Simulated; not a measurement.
A relaxed cell of Al3InSb4 is given with its symmetry left out. The cell was found from a structure generator's guess, not taken from experiment.

Method: DFT PBE, scalar-relativistic, plane waves, PAW. Cutoff 420 eV, Γ-centred mesh, Gaussian smearing, no spin polarisation.

```yaml
crystal:
  lattice:
    - [4.47206, 0.00000, 0.00000]
    - [0.00000, 8.94066, 0.00000]
    - [0.00000, 0.00000, 6.31724]
  atoms:
    - { symbol: Al, position: [0.00000, 0.00000, 0.99955] }
    - { symbol: Al, position: [0.50000, 0.24332, 0.49997] }
    - { symbol: Al, position: [0.50000, 0.75668, 0.49997] }
    - { symbol: In, position: [0.00000, 0.50000, 0.99995] }
    - { symbol: Sb, position: [0.50000, 0.00000, 0.24304] }
    - { symbol: Sb, position: [0.00000, 0.23877, 0.74119] }
    - { symbol: Sb, position: [0.50000, 0.50000, 0.27514] }
    - { symbol: Sb, position: [0.00000, 0.76123, 0.74119] }
```

The zero of energy is the elements' standard structures at the same level; no fitted shifts are applied.

Problem. What space group does it have?

Solution. Pmm2 (No. 25), with Al and In ordered on zinc blende sites. Conventional cell: a = 4.472 Å, b = 8.941 Å, c = 6.317 Å. Al on a site of symmetry mm2 has 4 Sb at 2.69–2.71 Å; Al on a site of symmetry m is surrounded by 4 Sb at 2.70–2.71 Å; In is surrounded by 4 Sb at 2.83–2.85 Å; Sb on a site of symmetry mm2 is surrounded by 4 Al at 2.71 Å; 2 more sites not described.

Problem. What is its formation energy per atom?

Solution. −0.154 eV/atom. Whether it is stable depends on the other phases of the system, which aren't compared here.

Problem. Is it a metal?

Solution. No, the gap on the 6×4×6 mesh is 0.73 eV.

The last run used a 6×4×6 mesh (in the run's order of axes) for its 8-atom cell and Gaussian smearing of 0.02 eV. These runs have no spin–orbit coupling, which can matter for Sb. Kohn–Sham gaps at this level usually fall short of measured ones. The missing spin–orbit coupling can work the other way here. A structure relaxed within its symmetry needn't be a true minimum.

Wall-clock times with 8 atoms in the input, where recorded: PBE single point, 13 s; PBE cell relaxation (2 runs), 99 s to 4.3 min each. They ran on one thread of Arm Neoverse V2. Launch command: `dft run input.yaml --threads 1 --pin off --max-ram 2560MiB --backend cpu --events-out ev --progress --plain --runs-dir out`. This isn't a like-for-like benchmark. The hosts were shared, so the times are rough. The program was a development build.
